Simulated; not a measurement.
input.yaml

```yaml
crystal:
  lattice:
    - [0.0, 3.2840539893, 3.2840539893]
    - [3.2840539893, 0.0, 3.2840539893]
    - [3.2840539893, 3.2840539893, 0.0]
  atoms:
    - { symbol: Sn, position: [0.5, 0.5, 0.5] }
    - { symbol: Sn, position: [0.75, 0.75, 0.75] }
hamiltonian:
  xc: r2scan
  pseudopotentials:
    kind: paw
    paw:
      Sn: "pseudopotentials/Sn.paw"
basis:
  ecutwfc: 500
  fft_grid_basis: typed
kpoints:
  mp_grid: { grid: [8, 8, 8], shift: [0, 0, 0] }
magnetization:
  spin_polarized: false
scf:
  occupations: { method: methfessel_paxton, width: 0.1 }
  lower_state_search: "off"
output:
  stress: true
```

Terminal output

```
Engine: dft, aarch64-unknown-linux-gnu
Pseudopotentials: kind: paw
Pseudopotential: Sn, paw, valence charge 14, recommended cutoff 500 eV (meta_gga) 
Functional definition: r2SCAN
  parameter k0 = 0.174
  parameter k1 = 0.065
  parameter a1 = 4.9479
  exchange = r2scan_x(k0 = k0, k1 = k1, a1 = a1)
  correlation = r2scan_c
Crystal: 2 atoms, lattice volume = 70.837 Å³
Basis set: ecut = 500 eV, 1807 PW (Γ), exchange–correlation on 144×144×144 points (64 copies of the dense FFT grid, shifted against one another)
Bands: 18, of which v1, the nominal top of the filled ones, is band 14 counted from 1 (13 counted from 0)
Symmetry: 48 space group operations
Space group: Fd-3m (ITA 227), of the structure as read, at distance tolerance 4.1e-5 Å
k-points: 29 of 512
Non-local potential: Sn, projectors of the file, l = 0: 2, l = 1: 2, l = 2: 2, l = 3: 2
PAW form: soft (Blöchl's): semilocal exchange-correlation on the pseudo side does not see the compensation charge
PAW frozen core: Sn, regenerated for the run's functional (the file was generated under x = pbe(κ = 0.804, μ = 0.2195149727645171), c = pbe(β = 0.06672455060314922))
PAW one-centre angular grid: Sn, 590 points (default); XC on 249 of its mesh's 2787 points in the sphere
Initial density: superposition of atomic densities (neutral atoms: chi_scale 0, normalization atom), corrected by the library's trained network
Initial wavefunctions: pseudopotential atomic-orbital guess
Functional: x = r2scan, c = r2scan; τ floored in thin density (d = 2e-4 eV/Å³)
SCF iter   1: F=—  HF=-12077.265117 eV  |F-HF|=—  |Δ(HF+E_count)|=         —  Δρ=4.93e-3  dr2=7.20e-3  dr2_τ=4.50e-3  ethr=1.77e-3  ⟨swp⟩=5.9  Hψ=2756  notcnv=0
SCF iter   2: F=—  HF=-12077.272575 eV  |F-HF|=—  |Δ(HF+E_count)|=   7.46e-3  S|Δr|=    0.00e0  Δρ=1.85e-3  dr2=1.12e-3  dr2_τ=2.27e-5  ethr=2.57e-5  ⟨swp⟩=2.0  Hψ=1253  notcnv=0
SCF iter   3: F=—  HF=-12077.272807 eV  |F-HF|=—  |Δ(HF+E_count)|=   2.32e-4  S|Δr|=    0.00e0  Δρ=6.65e-4  dr2=1.46e-4  dr2_τ=5.05e-6  ethr=4.01e-6  ⟨swp⟩=2.6  Hψ=937  notcnv=0
SCF iter   4: F=—  HF=-12077.272776 eV  |F-HF|=—  |Δ(HF+E_count)|=   3.14e-5  S|Δr|=    0.00e0  Δρ=7.39e-5  dr2=2.42e-6  dr2_τ=8.64e-8  ethr=5.21e-7  ⟨swp⟩=2.2  Hψ=897  notcnv=0
SCF iter   5: F=—  HF=-12077.272774 eV  |F-HF|=—  |Δ(HF+E_count)|=   1.65e-6  S|Δr|=    0.00e0  Δρ=6.96e-6  dr2=1.82e-8  dr2_τ=5.89e-10  ethr=3.57e-10  ⟨swp⟩=3.8  Hψ=2326  notcnv=0
SCF iter   6: F=-12077.272774 eV  HF=-12077.272774 eV  |F-HF|=6.22e-10  |Δ(HF+E_count)|=   2.28e-8  S|Δr|=    0.00e0  Δρ=1.20e-6  dr2=1.20e-9  dr2_τ=8.12e-11  ethr=6.50e-11  ⟨swp⟩=2.2  Hψ=1675  notcnv=0
SCF 1 converged in 6 iterations: F = -12077.272774 eV  dr2 = 1.20e-9
SCF converged after 6 iterations
Stability not checked: this state was not tested for a lower state beside it, because cold or Methfessel-Paxton smearing, or corrected tetrahedra, fill the levels in a way that the test cannot read (fill_not_monotonic; see scf.lower_state_search)
Free energy (F): -12077.272774 eV
Harris-Foulkes:  -12077.272774 eV  (|F-HF|=6.22e-10)
Internal energy: -12077.272699 eV  (E = F + TS)
E sigma→0 (E₀):  -12077.272755 eV
Entropy (-TS):   -0.000075 eV (-0.038 meV/atom)
Fermi energy:    7.322913 eV
Step filling:    the computed levels leave a gap of 0.0000 eV = 0.0 smearing widths at the electron count; against every level under it full and every level over it empty, smearing changes F+E_penalty+E_count by -0.101 meV and its σ→0 estimate by -0.082 meV
--- Per-component energies (eV) ---
  E_band       = -277.964908
  E_kinetic    = 373.247459
  E_local      = -2346.175199  (includes V_loc(G=0)·N_el)
  E_nonlocal   = -64.896764
  E_hartree    = 1343.731865
  E_xc         = -747.735693
  E_vxc        = -207.172923  (∫ρ·V_xc dr)
  E_paw        = -8322.195981  (= ΣΔE_a)
  E_vpaw       = -733.715323  (= ΣTr[D̂ρ^β])
  E_aug_tail   = -0.000001  (compensation charges beyond the density's cutoff)
  E_vtau       = 13.286112  (kinetic-family band-sum trace: ∫τ·v_τ [+ j·A + Jᵃ·Aᵃ] dr)
  E_ewald      = -2314.719024
  E_core_change = 1.470640  (= ΣΔE_core)
  E_smearing   = -0.000075  (= −TS)
  E_closure    = -0.000000  (closes the sum)
  Σ components = -12077.272774   (vs F -12077.272774, Δ=0.00e0)
--- Stress (GPa, compression-positive) ---
       -0.034339      -0.000000       0.000000
       -0.000000      -0.034339      -0.000000
        0.000000       0.000000      -0.034339
  P = ⅓ Tr σ = -0.0343 GPa (-0.343 kbar)
```

Command:

```sh
dft run input.yaml --threads 2 --pin off --max-ram 5120MiB --backend cpu --events-out ev --progress --plain --runs-dir out
```

On 2 threads of Arm Neoverse V1 (shared host) this took about 3.2 s of wall time and 6.2 s of CPU time, with 0.54 GiB at the peak.
